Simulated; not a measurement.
Cu Kα1 powder pattern (kinematic, no thermal factors).
2θ (°) (relative intensity): 20.05 (5), 20.28 (8), 20.48 (4), 22.65 (7), 22.83 (7), 28.67 (9), 30.27 (2), 35.38 (1), 35.74 (2), 36.71 (2), 36.83 (2), 36.86 (2), 37.20 (100), 40.75 (38), 41.00 (74), 41.32 (3), 42.53 (3), 42.93 (1), 45.93 (2), 46.02 (1), 46.25 (2), 46.63 (1), 47.52 (49), 51.99 (2), 55.30 (1), 56.81 (1), 60.11 (1), 64.35 (19), 64.71 (19), 64.77 (1), 68.23 (16), 72.19 (14), 74.35 (12), 74.86 (6), 75.72 (12), 86.03 (9), 86.36 (9), 88.27 (4), 88.92 (8), 89.75 (15)

The pattern is computed from a structure relaxed with DFT PBE, scalar-relativistic, plane waves, PAW. No spin polarisation. Its elements are Ge, Ta, Ti.

Q: Give the structure.

A: TaTi₃Ge₈.
Space group C222 (No. 21). a = 5.070 Å, b = 8.668 Å, c = 8.850 Å, α = 90.00°, β = 90.00°, γ = 90.00°
| atom | site | symmetry | x | y | z |
| --- | --- | --- | --- | --- | --- |
| Ti | 4k | ..2 | 0.2500 | 0.2500 | 0.7493 |
| Ti | 2b | 222 | 0.5000 | 0.0000 | 0.0000 |
| Ta | 2d | 222 | 0.0000 | 0.0000 | 0.5000 |
| Ge | 8l | 1 | 0.7467 | 0.9157 | 0.2477 |
| Ge | 4h | .2. | 0.5000 | 0.8326 | 0.5000 |
| Ge | 4g | .2. | 0.5000 | 0.3321 | 0.0000 |

A pattern alone doesn't exclude other cells with like lines; this is the one computed.

The cell was found from a structure generator's guess, not taken from experiment.

Wall times with 12 atoms in the input, where recorded: PBE single point, 53 s; PBE cell relaxation, 79 s. They ran on 4 threads of AMD EPYC 9R45 (Zen 5). Launch command: `dft run input.yaml --threads 4 --pin off --max-ram 8192MiB --backend cpu --events-out ev --progress --plain --runs-dir out`. Each time covers all that its run computed. The hosts were shared, so the times are rough. The program was a development build.
